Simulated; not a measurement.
## Equation of state of platinum, fcc

Level of theory: DFT, PBEsol, plane waves (420 eV) with PAW, scalar-relativistic. (PAW data from PBE, frozen cores regenerated.)

The cell is scaled uniformly from the relaxed one, with fractional coordinates and shape fixed. Energies are extrapolated to zero smearing, pressures are those at the given smearing. Magnetic state: non-magnetic.

```csv
V (Å³/atom),E − E₀ (meV/atom),P (GPa)
13.230,254.0,51.72
13.832,102.7,30.05
14.433,23.4,13.20
15.034,0.0,0.10
15.636,19.9,-10.05
16.237,73.5,-17.88
16.838,152.8,-23.87
```

(1) Fit a third-order Birch-Murnaghan equation.

Results:

(1) V₀ = 15.03 Å³/atom, B₀ = 287 GPa, B₀′ = 5.4.

Timing: 7 timed runs behind this (PBEsol equation of state) took 2.1 to 6.2 s of wall time each (median 2.7 s), on 4 threads (processor not recorded). The program was a development build.
